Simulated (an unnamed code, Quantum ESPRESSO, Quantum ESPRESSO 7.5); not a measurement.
## Ballistic transmission: H₂ in line between two Zn chains

Wanted: the transmission near the Fermi level and the conductance of this junction: H₂ in line between two Zn chains.

Calculated with Quantum ESPRESSO 7.5; plane-wave DFT, PBE, GBRV ultrasoft pseudopotentials (cross-check by the unnamed code with PAW datasets).

**1. Starting point**

The cell holds 14 atoms: 12 Zn and 2 H. Its edges and angles: a = 7.500 Å, b = 7.500 Å, c = 32.471 Å, α = 90.0°, β = 90.0°, γ = 90.0°. Regions: left lead, 6 atoms (6 Zn); channel, 2 atoms (2 H); right lead, 6 atoms (6 Zn). Vacuum lies along a and b. The structure is stacked along c, and the current runs across the ab planes.

**2. Ground state**

One periodic cell holds a stretch of lead, the junction and more lead; the atoms stay as built.

Input file scf.in:

```
&control
  prefix = 'scf'
  outdir = './out'
  pseudo_dir = './pseudo'
  calculation = 'scf'
  tprnfor = .true.
/
&system
  ibrav = 0
  nat = 14
  ntyp = 2
  ecutwfc = 34
  ecutrho = 170
  occupations = 'smearing'
  smearing = 'mv'
  degauss = 0.01
/
&electrons
  conv_thr = 1e-07
  mixing_beta = 0.25
  electron_maxstep = 120
  mixing_mode = 'local-TF'
/
ATOMIC_SPECIES
  Zn  65.3800  zn_pbe_v1.uspp.F.UPF
  H   1.0080  h_pbe_v1.4.uspp.F.UPF
CELL_PARAMETERS angstrom
  7.50000000000000 0.00000000000000 0.00000000000000
  0.00000000000000 7.50000000000000 0.00000000000000
  0.00000000000000 0.00000000000000 32.47100000000000
ATOMIC_POSITIONS crystal
  Zn  0.500000000000 0.500000000000 0.000000000000
  Zn  0.500000000000 0.500000000000 0.080071448369
  Zn  0.500000000000 0.500000000000 0.160142896739
  Zn  0.500000000000 0.500000000000 0.240214345108
  Zn  0.500000000000 0.500000000000 0.320285793477
  Zn  0.500000000000 0.500000000000 0.400357241847
  H   0.500000000000 0.500000000000 0.446875673678
  H   0.500000000000 0.500000000000 0.473052877953
  Zn  0.500000000000 0.500000000000 0.519571309784
  Zn  0.500000000000 0.500000000000 0.599642758153
  Zn  0.500000000000 0.500000000000 0.679714206523
  Zn  0.500000000000 0.500000000000 0.759785654892
  Zn  0.500000000000 0.500000000000 0.839857103261
  Zn  0.500000000000 0.500000000000 0.919928551631
K_POINTS automatic
  1 1 3 0 0 0
```

On the command line:

```
$ OMP_NUM_THREADS=1 mpirun -n 4 pw.x -nk 1 -in scf.in > scf.out
```

The log of the run:

```text
Program PWSCF v.7.5 starts
[citation notice left out]

     Parallel version (MPI & OpenMP), running on       4 processor cores
     Number of MPI processes:                 4
     Threads/MPI process:                     1

     MPI processes distributed on     1 nodes
[...]
Current dimensions of program PWSCF are:
     Max number of different atomic species (ntypx) = 10
     Max number of k-points (npk) =  40000
     Max angular momentum in pseudopotentials (lmaxx) =  4
     Message from routine setup:
     using ibrav=0 with symmetry is DISCOURAGED, use correct ibrav instead

     R & G space division:  proc/nbgrp/npool/nimage =       4
     Subspace diagonalization in iterative solution of the eigenvalue problem:
     a serial algorithm will be used

     Parallelization info
     --------------------
     sticks:   dense  smooth     PW     G-vecs:    dense   smooth      PW
     Min         677     544    138               115319    82514   10514
     Max         678     545    139               115344    82527   10525
     Sum        2709    2177    553               461307   330075   42075

     Using Slab Decomposition

     bravais-lattice index     =            0
     lattice parameter (alat)  =      14.1729  a.u.
     unit-cell volume          =   12325.7908 (a.u.)^3
     number of atoms/cell      =           14
     number of atomic types    =            2
     number of electrons       =       242.00
     number of Kohn-Sham states=          145
     kinetic-energy cutoff     =      34.0000  Ry
     charge density cutoff     =     170.0000  Ry
     scf convergence threshold =      1.0E-07
     mixing beta               =       0.2500
     number of iterations used =            8  local-TF  mixing
     Exchange-correlation=  SLA  PW   PBX  PBC
                           (   1   4   3   4   0   0   0)

     celldm(1)=  14.172946  celldm(2)=   0.000000  celldm(3)=   0.000000
     celldm(4)=   0.000000  celldm(5)=   0.000000  celldm(6)=   0.000000

     crystal axes: (cart. coord. in units of alat)
               a(1) = (   1.000000   0.000000   0.000000 )
               a(2) = (   0.000000   1.000000   0.000000 )
               a(3) = (   0.000000   0.000000   4.329467 )

     reciprocal axes: (cart. coord. in units 2 pi/alat)
               b(1) = (  1.000000  0.000000  0.000000 )
               b(2) = (  0.000000  1.000000  0.000000 )
               b(3) = (  0.000000  0.000000  0.230975 )

     PseudoPot. # 1 for Zn read from file:
     ./pseudo/zn_pbe_v1.uspp.F.UPF
     Pseudo is Ultrasoft, Zval = 20.0
     Generated by new atomic code, or converted to UPF format
     Using radial grid of  943 points,  6 beta functions with:
                l(1) =   0
                l(2) =   0
                l(3) =   1
                l(4) =   1
                l(5) =   2
                l(6) =   2
     Q(r) pseudized with  8 coefficients,  rinner =    1.100   1.100   1.100
                                                       1.100   1.100

     PseudoPot. # 2 for H  read from file:
     ./pseudo/h_pbe_v1.4.uspp.F.UPF
     Pseudo is Ultrasoft, Zval =  1.0
     Generated by new atomic code, or converted to UPF format
     Using radial grid of  615 points,  2 beta functions with:
                l(1) =   0
                l(2) =   0
     Q(r) pseudized with  8 coefficients,  rinner =    0.700

     atomic species   valence    mass     pseudopotential
     Zn               20.00    65.38000     Zn( 1.00)
     H                 1.00     1.00800     H ( 1.00)

      8 Sym. Ops. (no inversion) found

   Cartesian axes

     site n.     atom                  positions (alat units)
         1        Zn     tau(   1) = (   0.5000000   0.5000000   0.0000000  )
         2        Zn     tau(   2) = (   0.5000000   0.5000000   0.3466667  )
         3        Zn     tau(   3) = (   0.5000000   0.5000000   0.6933333  )
         4        Zn     tau(   4) = (   0.5000000   0.5000000   1.0400000  )
         5        Zn     tau(   5) = (   0.5000000   0.5000000   1.3866667  )
         6        Zn     tau(   6) = (   0.5000000   0.5000000   1.7333333  )
         7        H      tau(   7) = (   0.5000000   0.5000000   1.9347333  )
         8        H      tau(   8) = (   0.5000000   0.5000000   2.0480667  )
         9        Zn     tau(   9) = (   0.5000000   0.5000000   2.2494667  )
        10        Zn     tau(  10) = (   0.5000000   0.5000000   2.5961333  )
        11        Zn     tau(  11) = (   0.5000000   0.5000000   2.9428000  )
        12        Zn     tau(  12) = (   0.5000000   0.5000000   3.2894667  )
        13        Zn     tau(  13) = (   0.5000000   0.5000000   3.6361333  )
        14        Zn     tau(  14) = (   0.5000000   0.5000000   3.9828000  )

     number of k points=     2  Marzari-Vanderbilt smearing, width (Ry)=  0.0100
                       cart. coord. in units 2pi/alat
        k(    1) = (   0.0000000   0.0000000   0.0000000), wk =   0.6666667
        k(    2) = (   0.0000000   0.0000000   0.0769918), wk =   1.3333333

     Dense  grid:   461307 G-vectors     FFT dimensions: (  60,  60, 256)

     Smooth grid:   330075 G-vectors     FFT dimensions: (  54,  54, 240)

     Estimated max dynamical RAM per process >     560.30 MB

     Estimated total dynamical RAM >       2.19 GB

     Initial potential from superposition of free atoms

     starting charge     241.9983, renormalised to     242.0000

     negative rho (up, down):  3.638E-04 0.000E+00
     Starting wfcs are  158 randomized atomic wfcs

     total cpu time spent up to now is        3.5 secs

     per-process dynamical memory:   155.1 Mb

     Self-consistent Calculation

     iteration #  1     ecut=    34.00 Ry     beta= 0.25
     Davidson diagonalization with overlap
     ethr =  1.00E-02,  avg # of iterations =  4.5

     Threshold (ethr) on eigenvalues was too large:
     Diagonalizing with lowered threshold

     Davidson diagonalization with overlap
     ethr =  1.66E-04,  avg # of iterations = 13.5

     negative rho (up, down):  2.399E-05 0.000E+00

     total cpu time spent up to now is       22.0 secs

     total energy              =   -5539.98211027 Ry
     estimated scf accuracy    <       0.43164983 Ry

     iteration #  2     ecut=    34.00 Ry     beta= 0.25
[...]
total energy              =   -5539.86872944 Ry
     estimated scf accuracy    <       0.27776093 Ry

     iteration #  3     ecut=    34.00 Ry     beta= 0.25
[...]
total energy              =   -5539.90268720 Ry
[...]
total energy              =   -5539.90312159 Ry
     estimated scf accuracy    <       0.00020105 Ry

     iteration # 12     ecut=    34.00 Ry     beta= 0.25
[...]
negative rho (up, down):  1.458E-04 0.000E+00

[...]
total energy              =   -5539.90316609 Ry
     estimated scf accuracy    <       0.00037142 Ry

     iteration # 13     ecut=    34.00 Ry     beta= 0.25
[...]
negative rho (up, down):  1.488E-04 0.000E+00

[...]
total energy              =   -5539.90313039 Ry
     estimated scf accuracy    <       0.00043757 Ry

     iteration # 14     ecut=    34.00 Ry     beta= 0.25
[...]
negative rho (up, down):  5.978E-04 0.000E+00

[...]
total energy              =   -5539.90298498 Ry
     estimated scf accuracy    <       0.00031830 Ry

     iteration # 15     ecut=    34.00 Ry     beta= 0.25
[...]
negative rho (up, down):  2.958E-04 0.000E+00

[...]
total energy              =   -5539.90302447 Ry
     estimated scf accuracy    <       0.00002641 Ry

     iteration # 16     ecut=    34.00 Ry     beta= 0.25
[...]
negative rho (up, down):  2.734E-04 0.000E+00

[...]
total energy              =   -5539.90302559 Ry
     estimated scf accuracy    <       0.00001438 Ry

     iteration # 17     ecut=    34.00 Ry     beta= 0.25
[...]
negative rho (up, down):  5.138E-05 0.000E+00

[...]
total energy              =   -5539.90303961 Ry
     estimated scf accuracy    <       0.00000965 Ry

     iteration # 18     ecut=    34.00 Ry     beta= 0.25
[...]
negative rho (up, down):  3.886E-05 0.000E+00

[...]
total energy              =   -5539.90304128 Ry
     estimated scf accuracy    <       0.00000324 Ry

     iteration # 19     ecut=    34.00 Ry     beta= 0.25
[...]
negative rho (up, down):  4.314E-05 0.000E+00

[...]
total energy              =   -5539.90304121 Ry
     estimated scf accuracy    <       0.00000122 Ry

     iteration # 20     ecut=    34.00 Ry     beta= 0.25
[...]
negative rho (up, down):  3.598E-05 0.000E+00

[...]
total energy              =   -5539.90304120 Ry
     estimated scf accuracy    <       0.00000136 Ry

     iteration # 21     ecut=    34.00 Ry     beta= 0.25
[...]
negative rho (up, down):  3.792E-05 0.000E+00

[...]
total energy              =   -5539.90304153 Ry
     estimated scf accuracy    <       0.00000012 Ry

     iteration # 22     ecut=    34.00 Ry     beta= 0.25
[...]
negative rho (up, down):  4.235E-05 0.000E+00

[...]
End of self-consistent calculation

          k = 0.0000 0.0000 0.0000 ( 41193 PWs)   bands (ev):

  -127.9093-127.9092-127.5377-127.5376-127.4973-127.4973-127.4871-127.4871
  -127.4833-127.4833-127.4821-127.4814 -82.0715 -82.0715 -82.0712 -82.0712
   -82.0192 -82.0188 -81.7205 -81.7205 -81.7197 -81.7197 -81.6802 -81.6802
   -81.6802 -81.6802 -81.6701 -81.6701 -81.6700 -81.6700 -81.6662 -81.6662
   -81.6661 -81.6661 -81.6650 -81.6650 -81.6647 -81.6647 -81.6119 -81.6115
   -81.5734 -81.5729 -81.5660 -81.5634 -81.5593 -81.5544 -81.5492 -81.5439
   -11.3019  -9.1815  -8.9186  -8.8306  -8.8225  -8.8225  -8.8009  -8.8009
    -8.7743  -8.7732  -8.7724  -8.7713  -8.7604  -8.5807  -8.5732  -8.5732
    -8.5466  -8.5466  -8.5018  -8.5018  -8.4910  -8.4544  -8.4540  -8.4538
    -8.4534  -8.4414  -8.4414  -8.4307  -8.4300  -8.4233  -8.4229  -8.4117
    -8.4115  -8.3981  -8.3979  -8.3840  -8.3838  -8.3742  -8.3742  -8.3703
    -8.3700  -8.3581  -8.3578  -8.3481  -8.3479  -8.3018  -8.3004  -8.3004
    -8.2284  -8.2284  -8.2170  -8.1615  -8.1615  -8.1057  -8.1057  -8.0736
    -8.0650  -8.0650  -8.0154  -7.9386  -7.9302  -6.0022  -5.9675  -5.7628
    -5.6593  -5.2049  -5.0674  -4.2894  -4.1573  -3.0060  -2.9072  -1.4000
    -1.3309  -0.5000  -0.5000  -0.3703  -0.3703  -0.3162  -0.3162   0.0710
     0.0710   0.1981   0.1981   0.4478   0.6206   0.8178   0.8178   0.9974
     0.9975   1.0515   1.2096   1.2135   1.5987   1.6069   1.8279   1.8279
     2.0582

          k = 0.0000 0.0000 0.0770 ( 41286 PWs)   bands (ev):

  -127.9093-127.9093-127.5377-127.5376-127.4974-127.4973-127.4872-127.4871
  -127.4834-127.4833-127.4822-127.4813 -82.0718 -82.0718 -82.0713 -82.0713
   -82.0194 -82.0191 -81.7206 -81.7206 -81.7200 -81.7200 -81.6805 -81.6805
   -81.6803 -81.6803 -81.6704 -81.6704 -81.6701 -81.6701 -81.6665 -81.6665
   -81.6664 -81.6664 -81.6652 -81.6652 -81.6647 -81.6647 -81.6121 -81.6117
   -81.5733 -81.5730 -81.5660 -81.5636 -81.5596 -81.5549 -81.5495 -81.5449
   -11.3020  -9.1817  -8.9123  -8.8533  -8.8229  -8.8229  -8.8008  -8.8008
    -8.7744  -8.7732  -8.7726  -8.7715  -8.7279  -8.6195  -8.5727  -8.5727
    -8.5477  -8.5477  -8.5014  -8.5014  -8.4546  -8.4544  -8.4539  -8.4536
    -8.4526  -8.4423  -8.4423  -8.4310  -8.4303  -8.4235  -8.4231  -8.4119
    -8.4116  -8.3981  -8.3980  -8.3838  -8.3837  -8.3733  -8.3733  -8.3703
    -8.3701  -8.3581  -8.3580  -8.3481  -8.3479  -8.3363  -8.3012  -8.3012
    -8.2285  -8.2285  -8.1876  -8.1618  -8.1618  -8.1062  -8.1062  -8.0960
    -8.0659  -8.0659  -7.9982  -7.9512  -7.9232  -6.0150  -5.9344  -5.8268
    -5.5664  -5.3519  -4.8799  -4.5570  -3.8444  -3.4123  -2.4603  -1.9245
    -0.8074  -0.4829  -0.4829  -0.4323  -0.4323  -0.2278  -0.2278  -0.0519
    -0.0519  -0.0470   0.3473   0.3473   0.6319   0.6319   0.8681   1.1486
     1.2078   1.2078   1.2521   1.3819   1.4586   1.5876   1.5876   1.7974
     1.9558

     the Fermi energy is    -0.6876 ev

!    total energy              =   -5539.90304173 Ry
     estimated scf accuracy    <       0.00000009 Ry
     smearing contrib. (-TS)   =       0.00054059 Ry
     internal energy E=F+TS    =   -5539.90358232 Ry

     The total energy is F=E-TS. E is the sum of the following terms:
     one-electron contribution =   -8572.49643291 Ry
     hartree contribution      =    4246.36352815 Ry
     xc contribution           =    -505.96071586 Ry
     ewald contribution        =    -707.80996171 Ry

     convergence has been achieved in  22 iterations

     Forces acting on atoms (cartesian axes, Ry/au):

     atom    1 type  1   force =     0.00000000    0.00000000   -0.00019752
     atom    2 type  1   force =     0.00000000    0.00000000   -0.00046238
     atom    3 type  1   force =     0.00000000    0.00000000   -0.00065195
     atom    4 type  1   force =     0.00000000    0.00000000   -0.00064987
     atom    5 type  1   force =     0.00000000    0.00000000   -0.00298482
     atom    6 type  1   force =     0.00000000    0.00000000   -0.10873673
     atom    7 type  2   force =     0.00000000    0.00000000   -0.04291257
     atom    8 type  2   force =     0.00000000    0.00000000    0.04289690
     atom    9 type  1   force =     0.00000000    0.00000000    0.10867439
     atom   10 type  1   force =     0.00000000    0.00000000    0.00300214
     atom   11 type  1   force =     0.00000000    0.00000000    0.00070691
     atom   12 type  1   force =     0.00000000    0.00000000    0.00063189
     atom   13 type  1   force =     0.00000000    0.00000000    0.00049137
     atom   14 type  1   force =     0.00000000    0.00000000    0.00019222

     Total force =     0.165335     Total SCF correction =     0.001574

[...]
=------------------------------------------------------------------------------=
   JOB DONE.
=------------------------------------------------------------------------------=
```

Elapsed: 3.4 min, on 4 MPI ranks of Arm Neoverse V2, shared host; peak memory 2.2 GiB; 13 min of CPU time.

This step gave:

| Quantity | Value |
| --- | --- |
| free energy | -75374.2207 eV |
| Fermi energy | -0.6876 eV |

The program's own clock; routines nest. Time by routine:

```
     routine  wall time (s)  calls
       PWSCF          201.3      1
   electrons          196.1      1
     c_bands          148.6     23
     cegterg          146.7     46
       h_psi          80.71    194
        fftw          66.56  36446
    vloc_psi          57.74    194
    sum_band          27.24     23
      calbec          16.95    248
h_psi:calbec          11.19    194
  add_vuspsi          11.08    194
       s_psi          11.07    194
     mix_rho          10.79     23
        newd           8.14     23
```

The run needed 22 iterations to bring the estimated error under 1e-07 Ry; the largest force on any atom, held or free, is 2.80 eV/Å.

(Part 1 of 4 ends here.)

[Logs are printed without paths, hosts, clocks, repeated set-up lines and the standing remarks that a program may print on its own settings, such as how far it seeks lower states.]

[Hosts, paths, dates, database ids (printed as entryN), source tags and the programs' standing remarks are cut or masked in the printed files.]

[Maps of the electrostatic potential energy from the unnamed code leave out the sawtooth potential of an applied field or a dipole correction, so their vacuum need not be flat; planar profiles and work functions include it.]
